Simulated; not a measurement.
Method: DFT PBE, scalar-relativistic, plane waves, PAW. All cells share a 420 eV cutoff and Γ-centred k meshes spaced at most about 0.3 Å⁻¹ (about 0.25 or finer for metals, 2π included). No spin polarisation.

All energies are static (0 K, no zero-point motion).

**Question.** Order these relaxed structures of MgCd3Se2 by energy, lowest first, with the energy over the lowest of them.
A.

```xyz
6
Lattice="5.8797 0.0000 0.0000 -2.9398 5.0919 0.0000 0.0000 0.0000 7.4479" Properties=species:S:1:pos:R:3 pbc="T T T"
Mg    0.0000    0.0000    0.0000
Cd    1.4699    2.5460    0.0000
Cd    2.9398    0.0000    0.0000
Cd   -1.4699    2.5460    0.0000
Se    0.0000    0.0000    4.9006
Se    0.0000    0.0000    2.5472
```

B.

```xyz
6
Lattice="3.9077 0.0000 0.0000 -1.9538 3.3842 0.0000 0.0000 0.0000 10.8475" Properties=species:S:1:pos:R:3 pbc="T T T"
Mg    0.0000    0.0000    0.0000
Cd    0.0000    2.2561    7.5412
Cd    1.9538    1.1281    3.3063
Cd    0.0000    0.0000    5.4237
Se    0.0000    2.2561    1.5676
Se    1.9538    1.1281    9.2799
```

**Answer.** B (0 meV/atom), A (609 meV/atom). Forms: B P-3m1; A P6/mmm. Counting Se atoms around Cd and Mg (those within 1.25 times the shortest such distance or 1.15 times the sum of covalent radii, 1.27 where that leaves under three; the shortest distance is added where it exceeds 1.18 times the sum of covalent radii; a slash parts the counts of unlike sites): B has Mg 6, Cd 3/6 from 4.5 Å; A has Mg 2, Cd 4 from 3.9 Å. A holds Se–Se pairs (shortest 2.35 Å); in B the shortest Se–Se distance is 3.86 Å. Both come from invented guesses.

Cells relaxed within their symmetry can be saddle points. Some structure types and database cells were kept out of the candidates from the start, so a known form may be missing.
